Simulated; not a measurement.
SnI4 — 119Sn Mössbauer parameters

Cell: an entry of the Crystallography Open Database (COD) whose atoms were relaxed with PBE, the cell held.

Space group Pa-3 (No. 205); a = 12.2600 Å.

| site | Wyckoff | site symmetry | x | y | z |
| --- | --- | --- | --- | --- | --- |
| Sn | 8c | .3. | 0.1292 | 0.1292 | 0.1292 |
| I9 | 8c | .3. | 0.2565 | 0.2565 | 0.2565 |
| I17 | 24d | 1 | 0.0051 | 0.9991 | 0.2577 |

One atom of each set is listed.

Method: Kohn–Sham DFT, r2SCAN, plane waves and PAW, scalar-relativistic, 500 eV cutoff, Γ-centred 3×3×3 k-points, Fermi–Dirac smearing 0.02 eV.

Isomer shifts (against SnO₂) follow from the electron density at the nucleus, δ = α(ρ − ρ₀), with α = 0.093 mm s⁻¹ a₀³ and ρ₀ = 183072.84 a₀⁻³ from a line fitted to 8 measured compounds at this level of theory (rms miss 0.14 mm/s). ΔE_Q = ½eQV_zz(1 + η²/3)^½ with Q = -0.132 b for the 23.9 keV state.

(1) What would the 119Sn spectrum's parameters be?

Answers

(1) 

| site | atoms | first shell | ρ − ρ₀ (a₀⁻³) | δ (mm/s) | ΔE_Q (mm/s) | η |
| --- | --- | --- | --- | --- | --- | --- |
| Sn | 8 | 4 I at 2.70–2.71 Å | 17.1 | 1.59 | 0.04 | 0.00 |

The shift of Sn is between ionic Sn(IV) and covalent tin.

Without spin–orbit coupling the gradients at and beside I can be off by some per cent, at some sites by more. With these PAW files V_zz is typically within 2 to 3 % of all-electron values, but misses above 10 % occur on Sn.

The run took 4.2 min of wall time (16 min of CPU time) and 7.5 GiB at its peak, on 4 threads of Arm Neoverse V1 (aarch64; 8 cores open to the job, memory cap 8.0 GiB, no GPU), a shared host with a load of 0.4 a core.
